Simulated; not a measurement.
Method: DFT PBE, scalar-relativistic, plane waves, PAW. Settings: cutoff 420 eV, Γ-centred meshes spaced at most about 0.3 Å⁻¹ (2π included), Gaussian smearing. No spin polarisation.

All energies are static (0 K, no zero-point motion).

Two relaxed structures of Al2GaN3:

A.

```cif
data_structure
_symmetry_space_group_name_H-M 'P31m'
_symmetry_Int_Tables_number 157
_cell_length_a 5.4685
_cell_length_b 5.4685
_cell_length_c 5.1032
_cell_angle_alpha 90.000
_cell_angle_beta 90.000
_cell_angle_gamma 120.000
_cell_volume 132.16
loop_
_atom_site_label
_atom_site_type_symbol
_atom_site_symmetry_multiplicity
_atom_site_Wyckoff_symbol
_atom_site_fract_x
_atom_site_fract_y
_atom_site_fract_z
_atom_site_occupancy
Al1 Al 3 c 0.66880 0.00000 0.99726 1
Al2 Al 1 a 0.00000 0.00000 0.49864 1
Ga1 Ga 2 b 0.66667 0.33333 0.49852 1
N1 N 3 c 0.67553 0.00000 0.37155 1
N2 N 1 a 0.00000 0.00000 0.87386 1
N3 N 2 b 0.66667 0.33333 0.88702 1
```

B.

```cif
data_structure
_symmetry_space_group_name_H-M 'P3m1'
_symmetry_Int_Tables_number 156
_cell_length_a 3.1476
_cell_length_b 3.1476
_cell_length_c 7.7114
_cell_angle_alpha 90.000
_cell_angle_beta 90.000
_cell_angle_gamma 120.000
_cell_volume 66.17
loop_
_atom_site_label
_atom_site_type_symbol
_atom_site_symmetry_multiplicity
_atom_site_Wyckoff_symbol
_atom_site_fract_x
_atom_site_fract_y
_atom_site_fract_z
_atom_site_occupancy
Al1 Al 1 a 0.00000 0.00000 0.00245 1
Al2 Al 1 c 0.66667 0.33333 0.33043 1
Ga1 Ga 1 b 0.33333 0.66667 0.66707 1
N1 N 1 b 0.33333 0.66667 0.92354 1
N2 N 1 c 0.66667 0.33333 0.57646 1
N3 N 1 a 0.00000 0.00000 0.25004 1
```

**Question.** Which is lower in energy, and by how much?

**Answer.** A is lower, by 16 meV/atom. A has Al and Ga ordered on wurtzite sites, space group P31m (No. 157), 11.0 Å³/atom and a gap of 3.20 eV on its mesh; B has Al and Ga ordered on zinc blende sites, space group P3m1 (No. 156), 11.0 Å³/atom and a gap of 2.82 eV. In A, Al on a site of symmetry m has 4 N at 1.91–1.92 Å; Ga is surrounded by 4 N at 1.96–1.98 Å; N on a site of symmetry m is surrounded by 2 Al at 1.89–1.91 Å and 2 Ga at 1.96 Å; 3 more sites not described. In B, Al on its first site is surrounded by 4 N at 1.91–1.92 Å; Ga has 4 N at 1.95–1.98 Å; N on its first site has 3 Al at 1.92 Å and 1 Ga at 1.98 Å; 3 more sites not described. Both come from invented guesses. Shaken at random and relaxed again, B came back.

Kohn–Sham gaps at this level usually fall short of measured ones. Cells without such a test can be saddle points.
